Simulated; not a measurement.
# SrCrO3, perovskite type: forces, levels, charges and fields

Aim: for SrCrO3, perovskite type, a borrowed structure type, volume estimated, find its forces and stress, its levels, and how its atoms share the electrons. The atoms and the cell stay fixed.

Method: DFT, PBE, with U_eff = 1.62 eV on Cr d, collinear spin, plane waves, PAW.

1 further run of the same task is left out (set aside as unsound or not needed).

## 1. The system as given

It takes space group Pm-3m (No. 221, cubic). The conventional cell has a = 3.876 Å, b = 3.876 Å, c = 3.876 Å, α = 90.00°, β = 90.00°, γ = 90.00°. Cr (site symmetry m-3m) has 6 O at 1.94 Å as nearest neighbours. O (site symmetry 4/mmm) has 2 Cr at 1.94 Å and 4 Sr at 2.74 Å as nearest neighbours. Around Sr (site symmetry m-3m) lie 12 O at 2.74 Å.

Coordinates:

```
Cr O Sr
1.0
     3.87590    0.00000    0.00000
     0.00000    3.87590    0.00000
     0.00000    0.00000    3.87590
Cr O Sr
1 3 1
Direct
  0.00000 0.00000 0.00000
  0.50000 0.00000 0.00000
  0.00000 0.50000 0.00000
  0.00000 0.00000 0.50000
  0.50000 0.50000 0.50000
```

Its first density is an earlier solution for the same cell, read from a checkpoint. In it: Cr1 up. It was the lowest of 3 states met in 8 starts.

## 2. Self-consistent run

Contents of input.yaml:

```yaml
crystal:
  lattice:
    - [3.87589789, 0.0, 0.0]
    - [0.0, 3.87589789, 0.0]
    - [0.0, 0.0, 3.87589789]
  atoms:
    - { symbol: Cr, position: [0.0, 0.0, 0.0], spin: 2.0 }
    - { symbol: O, position: [0.5, 0.0, 0.0] }
    - { symbol: O, position: [0.0, 0.5, 0.0] }
    - { symbol: O, position: [0.0, 0.0, 0.5] }
    - { symbol: Sr, position: [0.5, 0.5, 0.5] }
  symmetry: { detect: false, time_reversal: true }
kpoints:
  mp_grid: { grid: [6, 6, 6], shift: [0, 0, 0] }
  band_path:
    path:
      - [0.0, 0.0, 0.0]
      - [0.0, 0.5, 0.0]
      - [0.5, 0.5, 0.0]
      - [0.0, 0.0, 0.0]
      - [0.5, 0.5, 0.5]
      - [0.0, 0.5, 0.0]
      - [0.5, 0.5, 0.5]
      - [0.5, 0.5, 0.0]
    npoints: 8
magnetization:
  spin_polarized: true
scf:
  occupations: { method: gaussian, width: 0.0991 }
  lower_state_search: "off"
  max_iter: 200
hamiltonian:
  pseudopotentials: { kind: paw }
  xc: pbe
  hubbard:
    projectors: all-electron-ortho-atomic
    sites: [{ species: Cr, l: d, u_eff: 1.62 }]
basis:
  ecutwfc: 420
  fft_grid_basis: typed
output:
  forces: true
  stress: true
  eigenvalues: true
  bader: true
  populations: true
  elf: true
  write_potential: true
  volumetric_format: npy
  dos:
    e_range: [-12, 8]
    de: 0.05
    projected: { site_lists: { Cr: [Cr], O: [O], Sr: [Sr] } }
checkpoint:
  read: saved_state
```

Q: Predict the outcome of this session. Wanted: largest force; pressure; character; gap of spin down; Bader charges; net moment; largest moment.

The runs gave:

```
                                                 quantity                          value
                                            largest force                     0.000 eV/Å
                                                 pressure                       -3.0 GPa
                                                character                     half-metal
density of states, mean within 0.25 eV of the Fermi level            3.7 per eV per cell
                                         gap of spin down                        1.79 eV
                                            Bader charges  Cr +1.96, O -1.19, Sr +1.60 e
                                               net moment               2.00 μB per cell
                                           largest moment    2.02 μB on Cr (Bader basin)
```

In words: It is a half-metal: only one spin has states at the Fermi level; within 0.25 eV of the Fermi level the density of states averages 3.7 per eV per cell, mostly Cr d (49 %) and O p (46 %). Spin sits on Cr (2.02 μB); with one magnetic atom in the cell, no antiferromagnetic order can form, so the run doesn't settle the real magnetic state. At -3.0 GPa the cell is stretched and would shrink. By Bader's partition Cr gives up most (+1.96 e) and O takes most (-1.19 e).

Timing: the run behind this (5 atoms in its input) took 73 s on one thread (processor not recorded). The program was a development build.
